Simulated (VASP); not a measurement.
# MgO in VASP: relaxation of the atoms with PBEsol

Aim: the relaxation of the atoms of MgO with PBEsol.

All numbers are computed with VASP 6.6.1; they aren't measurements. Logs are shortened: lines on timing, memory, paths and dates and some standing lists are left out, and cuts for length are marked.

## (1) The slab as given

The cell holds a slab with vacuum, 16 atoms: a = 2.975 Å, b = 4.208 Å, c = 24.414 Å, α = 90.00°, β = 90.00°, γ = 90.00°.

The cell was built by a generator and needn't be a form met in nature.

## (2) Relaxation of the atoms, PBEsol

Input file INCAR:

```
PREC = Accurate
ENCUT = 520
EDIFF = 1E-7
ISMEAR = 0
SIGMA = 0.03
LREAL = False
LASPH = True
NELM = 120
ALGO = Normal
ISIF = 2
LWAVE = False
LCHARG = False
LDIPOL = True
IDIPOL = 3
DIPOL = 0.5 0.5 0.500
GGA = PS
IBRION = 2
NSW = 90
EDIFFG = -0.01
KPAR = 4
```

Input file KPOINTS:

```
Automatic mesh
0
Gamma
  9 6 1
```

Input file POSCAR:

```
MgO
1.0
    2.9754204700      0.0000000000      0.0000000000
    0.0000000000      4.2078800000      0.0000000000
    0.0000000000      0.0000000000     24.4140044400
Mg O
8 8
Direct
    0.0000000000      0.0000000000      0.2867206800
    0.5000000000      0.5000000000      0.3476576300
    1.0000000000      0.0000000000      0.4085945800
    0.5000000000      0.5000000000      0.4695315300
    1.0000000000      0.0000000000      0.5304684700
    0.5000000000      0.5000000000      0.5914054200
    0.0000000000      0.0000000000      0.6523423700
    0.5000000000      0.5000000000      0.7132793200
    0.0000000000      0.5000000000      0.2867206800
    0.5000000000      1.0000000000      0.3476576300
    0.0000000000      0.5000000000      0.4085945800
    0.5000000000      0.0000000000      0.4695315300
    0.0000000000      0.5000000000      0.5304684700
    0.5000000000      0.0000000000      0.5914054200
    0.0000000000      0.5000000000      0.6523423700
    0.5000000000      0.0000000000      0.7132793200
```

Potentials or basis: VASP PAW PBE potentials, release 64 (Mg, O).

Run with:

```
$ cat potpaw_PBE.64/Mg/POTCAR potpaw_PBE.64/O/POTCAR > POTCAR
$ mpirun -np 4 vasp_std > vasp.out
```

OUTCAR:

```text
PREC = Accurate
   ENCUT = 520
   EDIFF = 1E-7
   ISMEAR = 0
   LREAL = False
   LASPH = True
   NELM = 120
   ISIF = 2
   GGA = PS
   IBRION = 2
   NSW = 90
   EDIFFG = -0.01

 ion  position               nearest neighbor table
   1  0.000  0.000  0.287-   9 2.10   9 2.10  10 2.10  10 2.10   2 2.98   2 2.98   2 2.98   2 2.98
                             3 2.98
   2  0.500  0.500  0.348-  10 2.10  10 2.10  11 2.10   9 2.10   9 2.10  11 2.10   3 2.98   3 2.98
                             1 2.98   3 2.98   1 2.98   1 2.98   1 2.98   3 2.98   4 2.98
   3  0.000  0.000  0.409-  11 2.10  11 2.10  12 2.10  10 2.10  10 2.10  12 2.10   4 2.98   4 2.98
                             2 2.98   4 2.98   2 2.98   2 2.98   2 2.98   4 2.98   5 2.98   1 2.98
   4  0.500  0.500  0.470-  12 2.10  12 2.10  13 2.10  13 2.10  11 2.10  11 2.10   5 2.98   5 2.98
                             5 2.98   5 2.98   3 2.98   3 2.98   3 2.98   3 2.98   6 2.98   2 2.98
   5  0.000  0.000  0.530-  13 2.10  13 2.10  12 2.10  12 2.10  14 2.10  14 2.10   4 2.98   4 2.98
                             4 2.98   4 2.98   6 2.98   6 2.98   6 2.98   6 2.98   3 2.98   7 2.98
   6  0.500  0.500  0.591-  14 2.10  14 2.10  15 2.10  13 2.10  13 2.10  15 2.10   7 2.98   7 2.98
                             5 2.98   7 2.98   5 2.98   5 2.98   5 2.98   7 2.98   4 2.98   8 2.98
   7  0.000  0.000  0.652-  15 2.10  15 2.10  16 2.10  14 2.10  14 2.10  16 2.10   8 2.98   8 2.98
                             6 2.98   8 2.98   6 2.98   6 2.98   6 2.98   8 2.98   5 2.98
   8  0.500  0.500  0.713-  16 2.10  16 2.10  15 2.10  15 2.10   7 2.98   7 2.98   7 2.98   7 2.98
                             6 2.98
   9  0.000  0.500  0.287-   1 2.10   1 2.10   2 2.10   2 2.10
  10  0.500  0.000  0.348-   2 2.10   2 2.10   3 2.10   1 2.10   1 2.10   3 2.10
  11  0.000  0.500  0.409-   3 2.10   3 2.10   4 2.10   2 2.10   2 2.10   4 2.10
  12  0.500  0.000  0.470-   4 2.10   4 2.10   5 2.10   5 2.10   3 2.10   3 2.10
  13  0.000  0.500  0.530-   5 2.10   5 2.10   4 2.10   4 2.10   6 2.10   6 2.10
  14  0.500  0.000  0.591-   6 2.10   6 2.10   7 2.10   5 2.10   5 2.10   7 2.10
  15  0.000  0.500  0.652-   7 2.10   7 2.10   8 2.10   6 2.10   6 2.10   8 2.10
  16  0.500  0.000  0.713-   8 2.10   8 2.10   7 2.10   7 2.10

  LATTYP: Found a simple orthorhombic cell.
 ALAT       =     2.9754204700
 B/A-ratio  =     1.4142135683
 C/A-ratio  =     8.2052283656

  Lattice vectors:

 A1 = (   2.9754204700,   0.0000000000,   0.0000000000)
 A2 = (   0.0000000000,   4.2078800000,   0.0000000000)
 A3 = (   0.0000000000,   0.0000000000,  24.4140044400)

Analysis of symmetry for initial positions (statically):
=====================================================================
 Subroutine PRICEL returns:
 Original cell was already a primitive cell.

 Routine SETGRP: Setting up the symmetry group for a
 simple orthorhombic supercell.

 Subroutine GETGRP returns: Found  8 space group operations
 (whereof  4 operations were pure point group operations)
 out of a pool of  8 trial point group operations.

[... 197 lines left out ...]
 Fermi energy:         0.0483401648

 k-point     1 :       0.0000    0.0000    0.0000
  band No.  band energies     occupation
      1     -18.3632      2.00000
      2     -18.0747      2.00000
      3     -17.6785      2.00000
      4     -17.2283      2.00000
      5     -16.9241      2.00000
      6     -16.8714      2.00000
[... 1012 lines left out ...]
  FREE ENERGIE OF THE ION-ELECTRON SYSTEM (eV)
  ---------------------------------------------------
  free  energy   TOTEN  =       -96.4022555272 eV

  energy  without entropy=      -96.4022555272  energy(sigma->0) =      -96.40225553

[... ionic steps 4 to 13 ...]

--------------------------------------- Ionic step       14  -------------------------------------------

 number of electron      63.9999983 magnetization

------------------------ aborting loop because EDIFF is reached ----------------------------------------
[... 45 lines left out ...]
--------------------------------------- Ionic step       15  -------------------------------------------

 number of electron      63.9999982 magnetization

 dipolmoment           0.000000      0.000000     -0.000000 electrons x Angstroem

------------------------ aborting loop because EDIFF is reached ----------------------------------------

  FORCE on cell =-STRESS in cart. coord.  units (eV):
  Direction    XX          YY          ZZ          XY          YZ          ZX
  --------------------------------------------------------------------------------------
  -------------------------------------------------------------------------------------
  Total        6.9862643    -10.0835602     -0.2490266      0.0000000      0.0000000      0.0000000
  in kB       36.6188655    -52.8535018     -1.3052858      0.0000000      0.0000000      0.0000000
  external PRESSURE =      -5.8466407 kB  Pullay stress =       0.0000000 kB
[... 37 lines left out ...]
--------------------------------------- Ionic step       16  -------------------------------------------

 number of electron      63.9999982 magnetization

 dipolmoment           0.000000      0.000000      0.000000 electrons x Angstroem

 Free energy of the ion-electron system (eV)
  ---------------------------------------------------
  ext. energy  EPLUGINS =         0.00000000
  ---------------------------------------------------
  free energy    TOTEN  =       -96.41702091 eV

  energy without entropy =      -96.41702091  energy(sigma->0) =      -96.41702091

 E-fermi :  -0.2366     XC(G=0):  -6.1562

 val. band max:       -0.4300091681   @ k =   0.0000   0.0000   0.0000
 cond. band min:       1.7047478316   @ k =   0.0000   0.0000   0.0000
 fundamental gap:      2.1347569997
 Fermi energy:        -0.2365776501

 k-point     1 :       0.0000    0.0000    0.0000
  band No.  band energies     occupation
      1     -18.5187      2.00000
      2     -18.3433      2.00000
      3     -17.9743      2.00000
      4     -17.3987      2.00000
      5     -16.9750      2.00000
      6     -16.9449      2.00000
[... 869 lines left out ...]
     40       8.1650      0.00000
     41       8.9543      0.00000

------------------------ aborting loop because EDIFF is reached ----------------------------------------

 vacuum level on the upper side and lower side of the slab       (xc-potential included)        -0.010        -0.010

  FORCE on cell =-STRESS in cart. coord.  units (eV):
  Direction    XX          YY          ZZ          XY          YZ          ZX
  --------------------------------------------------------------------------------------
  -------------------------------------------------------------------------------------
  Total        6.9790702    -10.0733667     -0.1861440      0.0000000      0.0000000      0.0000000
  in kB       36.5811570    -52.8000722     -0.9756834      0.0000000      0.0000000      0.0000000
  external PRESSURE =      -5.7315328 kB  Pullay stress =       0.0000000 kB
[... 31 lines left out ...]
  FREE ENERGIE OF THE ION-ELECTRON SYSTEM (eV)
  ---------------------------------------------------
  free  energy   TOTEN  =       -96.4170209118 eV

  energy  without entropy=      -96.4170209118  energy(sigma->0) =      -96.41702091

 reached required accuracy - stopping structural energy minimisation

 vacuum level on the upper side and lower side of the slab         4.233         4.233
```

It took 20 min on 4 MPI ranks of Intel Xeon Platinum 8259CL at 2.50GHz (Skylake/Cascade Lake), shared host; peak memory 0.53 GiB.

What came out:

- Free energy: -96.4170 eV
- Energy gained by relaxing: 15.2 meV/atom
- Ionic steps: 16
- Largest force after relaxing: 0.009 eV/Å
- Band gap on the k mesh: 2.13 eV, direct

Forces in eV/Å, atoms in the order of the input:
```
Mg   0.000  0.000  0.006
Mg   0.000  0.000  0.004
Mg   0.000  0.000  0.009
Mg   0.000  0.000 -0.002
Mg   0.000  0.000  0.002
Mg   0.000  0.000 -0.009
Mg   0.000  0.000 -0.004
Mg   0.000  0.000 -0.006
O    0.000  0.000 -0.007
O    0.000  0.000 -0.008
O    0.000  0.000  0.000
O    0.000  0.000 -0.002
O    0.000  0.000  0.002
O    0.000  0.000  0.000
O    0.000  0.000  0.008
O    0.000  0.000  0.007
```

The path:
| step | energy change (eV) | largest force (eV/Å) | pressure (GPa) |
| --- | --- | --- | --- |
| 1 | 0.0000 | 1.1433 | -1.84 |
| 2 | -0.1839 | 0.5350 | -1.38 |
| 3 | -0.2279 | 0.2721 | -0.89 |
| 4 | -0.2380 | 0.1393 | -0.79 |
| 5 | -0.2381 | 0.1429 | -0.79 |
| 6 | -0.2409 | 0.0458 | -0.76 |
| 7 | -0.2413 | 0.0483 | -0.75 |
| 8 | -0.2417 | 0.0389 | -0.73 |
| 9 | -0.2417 | 0.0316 | -0.73 |
| 10 | -0.2419 | 0.0226 | -0.72 |
| 11 | -0.2422 | 0.0250 | -0.69 |
| 12 | -0.2425 | 0.0182 | -0.66 |
| 13 | -0.2426 | 0.0223 | -0.61 |
| 14 | -0.2427 | 0.0230 | -0.58 |
| 15 | -0.2427 | 0.0165 | -0.58 |
| 16 | -0.2427 | 0.0091 | -0.57 |

Final structure:
```cif
data_structure
_symmetry_space_group_name_H-M 'P 1'
_symmetry_Int_Tables_number 1
_cell_length_a 2.9754
_cell_length_b 4.2079
_cell_length_c 24.4140
_cell_angle_alpha 90.000
_cell_angle_beta 90.000
_cell_angle_gamma 90.000
_cell_volume 305.67
loop_
_atom_site_label
_atom_site_type_symbol
_atom_site_fract_x
_atom_site_fract_y
_atom_site_fract_z
_atom_site_occupancy
Mg1 Mg 0.00000 0.00000 0.29173 1
Mg2 Mg 0.50000 0.50000 0.34449 1
Mg3 Mg 0.00000 0.00000 0.40955 1
Mg4 Mg 0.50000 0.50000 0.46891 1
Mg5 Mg 0.00000 0.00000 0.53109 1
Mg6 Mg 0.50000 0.50000 0.59045 1
Mg7 Mg 0.00000 0.00000 0.65551 1
Mg8 Mg 0.50000 0.50000 0.70827 1
O1 O 0.00000 0.50000 0.28823 1
O2 O 0.50000 0.00000 0.34686 1
O3 O 0.00000 0.50000 0.40871 1
O4 O 0.50000 0.00000 0.46943 1
O5 O 0.00000 0.50000 0.53057 1
O6 O 0.50000 0.00000 0.59129 1
O7 O 0.00000 0.50000 0.65314 1
O8 O 0.50000 0.00000 0.71177 1
```

Levels at points of the mesh, in eV from the valence-band top:
| k point | band 29 | band 30 | band 31 | band 32 | band 33 | band 34 | band 35 | band 36 |
| --- | --- | --- | --- | --- | --- | --- | --- | --- |
| (0.00, 0.00, 0.00) | -0.96 | -0.95 | 0.00 | 0.00 | 2.13 | 2.26 | 4.39 | 4.84 |
| (0.00, 0.50, 0.00) | -0.97 | -0.97 | -0.10 | -0.10 | 3.37 | 3.37 | 6.10 | 6.10 |

Caveat: the PAW data sets were made with another functional, which shifts forces and pressure a little. PBEsol gaps usually lie below the measured ones, often by a third to a half.
